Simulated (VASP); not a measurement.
A run of VASP 6.6.1 is set up as follows.

INCAR

```
ALGO = Normal
EDIFF = 1E-7
EDIFFG = -0.002
ENCUT = 520
IBRION = 2
ISIF = 3
ISMEAR = 0
LASPH = T
LCHARG = F
LREAL = F
LWAVE = F
NELM = 100
NSW = 80
PREC = Accurate
PSTRESS = 180.0
SIGMA = 0.1
```

File KPOINTS:

```
k-points
0
Gamma
  14 14 14
```

File POSCAR:

```
CdO                                     
1.0
    2.7759149563     -0.0000000000      0.0000000000
   -0.0000000000      2.7759149563      0.0000000000
   -0.0000000000     -0.0000000000      2.7759149563
  Cd              O             
     1     1
Direct
     0.0000000000000000    1.0000000000000000    1.0000000000000000
     0.5000000000000000    0.5000000000000000    0.5000000000000000
```

Potentials or basis: VASP PAW LDA potentials, release 64 (Cd, O).

The run is started by

```bash
$ cat potpaw_LDA.64/Cd/POTCAR potpaw_LDA.64/O/POTCAR > POTCAR
$ mpirun -np 1 vasp_std > vasp.out
```

Task: Predict the relaxed volume.

Result: 10.70 Å³/atom.

Task: Predict the relaxed cell.

Result: a = 2.777 Å, b = 2.777 Å, c = 2.777 Å, α = 90.00°, β = 90.00°, γ = 90.00°.

Step by step:
| step | energy change (eV) | largest force (eV/Å) | pressure (GPa) | volume (Å³) |
| --- | --- | --- | --- | --- |
| 1 | 0.0000 | 0.0000 | 18.17 | 21.39 |
| 2 | -0.0039 | 0.0000 | 17.77 | 21.43 |
| 3 | -0.0018 | 0.0000 | 18.00 | 21.41 |

Caveat: the cell is relaxed towards a set pressure, so the enthalpy falls and the energy may rise.

The LDA cell relaxation behind this (2 atoms in its input) needed 17 s (wall time) on one MPI rank of Intel Xeon 6975P-C (Granite Rapids). The host was shared with other jobs, which can slow a run.
